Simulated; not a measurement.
NaGaO2, ordered on the rocksalt lattice (R-3m) with 4 atoms a cell was relaxed with 3 functionals in a plane-wave code, cell and atoms free, the symmetry of the start kept (meshes: PBE 10×10×10, r2SCAN 8×8×8, PBEsol 8×8×8). (Calculated; spin-unpolarised; the phase may be known or hypothetical.)

The r2SCAN result:
```cif
data_structure
_symmetry_space_group_name_H-M 'P 1'
_symmetry_Int_Tables_number 1
_cell_length_a 5.5864
_cell_length_b 5.5864
_cell_length_c 5.5864
_cell_angle_alpha 30.910
_cell_angle_beta 30.910
_cell_angle_gamma 30.910
_cell_volume 40.80
loop_
_atom_site_label
_atom_site_type_symbol
_atom_site_fract_x
_atom_site_fract_y
_atom_site_fract_z
_atom_site_occupancy
Na1 Na 0.00000 0.00000 0.00000 1
Ga1 Ga 0.50000 0.50000 0.50000 1
O1 O 0.23275 0.23275 0.23275 1
O2 O 0.76725 0.76725 0.76725 1
```

The symmetry is R-3m (No. 166, trigonal); conventional cell a = 2.977 Å, c = 15.946 Å, 10.20 Å³ an atom. Na has 6 O at 2.35 Å; Ga has 6 O at 2.02 Å; O has 3 Ga at 2.02 Å and 3 Na at 2.35 Å.

**Question.** What lattice does PBE give?

**Answer.** a = 3.023 Å, c = 16.207 Å; the volume differs by +4.8 % from r2SCAN's. Na has 6 O at 2.39 Å; Ga has 6 O at 2.05 Å; O has 3 Ga at 2.05 Å and 3 Na at 2.39 Å.

**Question.** How does the cell change with PBEsol?

**Answer.** a = 2.985 Å, c = 16.008 Å; the volume differs by +0.9 % from r2SCAN's. Na has 6 O at 2.36 Å; Ga has 6 O at 2.02 Å; O has 3 Ga at 2.02 Å and 3 Na at 2.36 Å.

**Question.** Held at the r2SCAN cell, what mean stress does PBE find, and does its sign point to its own minimum?

**Answer.** Yes. PBE +7.18 GPa, and its relaxed volume is +4.8 % from r2SCAN's. Compression counts positive, so a positive stress asks for a larger cell.

Wall-clock times with 4 atoms in the input: PBE band structure, 6.5 s; PBEsol relaxation, 25 s; r2SCAN relaxation, 33 s; PBE relaxation, 52 s. They ran on 2 threads of Arm Neoverse N1. Launch command: `dft run input.yaml --threads 2 --pin off --max-ram 2211MiB --backend cpu --events-out ev --progress --plain --runs-dir out`. The times give a sense of scale, and aren't a controlled comparison. The hosts were shared, so the times are rough. The program was a development build.
